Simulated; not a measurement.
This TaW₂ structure is the end of a relaxation. The cell was found from a structure generator's guess, not taken from experiment.

Method: DFT PBE, scalar-relativistic, plane waves, PAW. Cutoff 420 eV, Γ-centred mesh, Gaussian smearing, no spin polarisation.

```
Ta W
1.0
    -1.60753    1.60753    4.85221
     1.60753   -1.60753    4.85221
     1.60753    1.60753   -4.85221
Ta W
1 2
Direct
  0.00000 0.00000 0.00000
  0.67048 0.67048 0.00000
  0.32952 0.32952 0.00000
```

Formation energies are uncorrected and refer to the elements' standard structures at the same level.

**Question.** Find its symmetry and describe it.

**Answer.** I4/mmm (No. 139), the MoSi2 (C11b) type. Conventional cell: a = 3.215 Å, c = 9.704 Å. Ta has 8 W at 2.81 Å, 2 W at 3.20 Å and 4 Ta at 3.22 Å; W is surrounded by 4 W at 2.75 Å, 4 Ta at 2.81 Å, 1 Ta at 3.20 Å and 5 W at 3.22–3.31 Å.

**Question.** What is its formation energy per atom?

**Answer.** −0.11 eV/atom. It lies below the elements, which doesn't yet make it stable against other compounds or structures.

**Question.** Is it a metal?

**Answer.** Yes, bands cross the Fermi level on the 20×20×20 mesh.

The last run used a 20×20×20 mesh for its 3-atom cell and Gaussian smearing of 0.10 eV. Spin–orbit coupling, which can matter for Ta and W, is left out. A structure relaxed within its symmetry needn't be a true minimum.

Wall times with 3 atoms in the input, where recorded: PBE single point, 5.6 s; PBE cell relaxation, 18 min. They ran on one thread of Arm Neoverse V2. Launch command: `dft run input.yaml --threads 1 --pin off --max-ram 2560MiB --backend cpu --events-out ev --progress --plain --runs-dir out`. Each time covers all that its run computed. The hosts were shared, and the program was a development build.
